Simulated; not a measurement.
## WC-type EuN

The computed numbers are results of r²SCAN, scalar-relativistic (collinear spin) in a plane-wave PAW code at 500 eV, 12×12×12 k-mesh, Gaussian smearing of 0.05 eV. The datasets are the program's generated set soft_2.

```xyz
2
Lattice="3.4376 0.0000 0.0000 -1.7188 2.9771 0.0000 0.0000 0.0000 3.1326" Properties=species:S:1:pos:R:3 pbc="T T T"
Eu    0.0000    0.0000    0.0000
N     1.7188    0.9924    1.5663
```

The start was a prototype's sites filled with these elements. The Crystallography Open Database lists the compound in space group Fm-3m (rock salt), so this is a trial structure.

Magnetic state: ferromagnetic, site spin moments Eu 6.32; N -0.54 μB.

Cell and atoms are those of this level's equilibrium.

Path: Γ–M–K–Γ–A–L–H–A | L–M | H–K, with Γ = (0.000, 0.000, 0.000), M = (0.500, 0.000, 0.000), K = (0.333, 0.333, 0.000), A = (0.000, 0.000, 0.500), L = (0.500, 0.000, 0.500), H = (0.333, 0.333, 0.500) in reciprocal vectors of the calculation's cell.

Bands as a text map, energy in eV from the Fermi level (dashes), each leg drawn with the same width, + spin up, o spin down, # both:
```
  5.57 |ooo###oooo#ooooooo##ooo##ooo o###oooooooooooo###o ooooooooooooo#ooo
  5.14 |oo#oooooooo#ooooo#oooooo#o#ooooooooooooooooooo ooooooooooooooooo#oo
  4.71 |     o     o##o++      +      +o        ooo   o+           oo   o#o
  4.29 | +ooo         +ooooo+ + o+#oo#    oooooo   o    +oooo        oo   +
  3.86 |+o            o     o+oo o +++o  o +++++++++o   o++++o     +++ oooo
  3.43 |o            #+o     o  +      oo++         +ooo+    +o       +++++
  3.00 |           o#  +oo      o     +++            + +      +o           
  2.57 |    o     o+    + o    #                      +         o          
  2.14 |  oo ooooo+        o                                   + oo        
  1.71 |oo       +       +  oo#                                 +          
  1.29 |++ ++++++         ++++                                   ++        
  0.86 | +++  ++          +++                                    ++        
  0.43 |+   ++  ++   +++++   ++  ++++++          ++    +++     ++  +      +
  0.00 |--++--+++++++--++-++---++------+++---++++--+++++-----++++++-++-+++-
 -0.43 |###++++++++++++++++####+++++++++++++++++####+++++++++++++++##++++++
 -0.86 |+++#######++++++++#++++++++++++++++++++#++++#+++++++++++###++#+++++
 -1.29 |++##################+++#++oooo       #o      ###oo   ######   o  +#
 -1.71 |o#          +##+    #ooo#o+++####++ #          ##+  #+o      ++####
 -2.14 |  #+               #    o       oo##  +#####+ #   ##oo     ##oo #  
 -2.57 |   o+      ++###++#      #       #####o     o#    ##           # ##
 -3.00 |    o######oo   oo        +    ##    o+     +o#     ##+++##   #    
 -3.43 |                          o+  #       o#++++o  #      ooo  ++#     
 -3.86 |                           o##          oooo    ##         oo      
 -4.29 |                                                                   
 -4.71 |                                                                   
 -5.14 |                                                                   
 -5.57 |                                                                   
 -6.00 |                                                                   
        Γ      M      K      Γ      A      L      H      AL       MH      K
```

(1) By these bands, is it a metal or an insulator, and if it has a gap, where are the band edges on this path?

Answer:

(1) A metal: bands cross the Fermi level.

Formal charges Eu³⁺, N³⁻ leave Eu³⁺ with an open 4f⁶ shell. Nothing in this functional splits the part-filled shell enough, so f states lie at the Fermi level.

Without a U the 4f levels of Eu lie too near the Fermi level, so their share of the states there, and what hangs on it, is overstated. Spin–orbit coupling, which matters for such heavy elements, is left out. The run wasn't fully tested for a lower electronic state. Site moments are of spin, integrated over atomic spheres. For an f⁶ shell, the formal count of Eu here, Hund's rules give L = S = 3 and J = 0, a non-magnetic ion. Spin-polarised DFT, with or without U, favours a large spin moment instead, a known failure, so moments and magnetic energies here aren't predictions. The moments were started parallel, and the real magnetic order may be another.

Cost: the r2SCAN single point behind this (2 atoms in its input) needed 2.9 min (wall time) on 2 threads of Arm Neoverse V2, with a peak memory of 1.8 GiB. The command was `dft run input.yaml --threads 2 --pin off --max-ram 2662MiB --backend cpu --events-out ev --progress --plain --runs-dir out`. The host was shared with other jobs. The program was a development build.
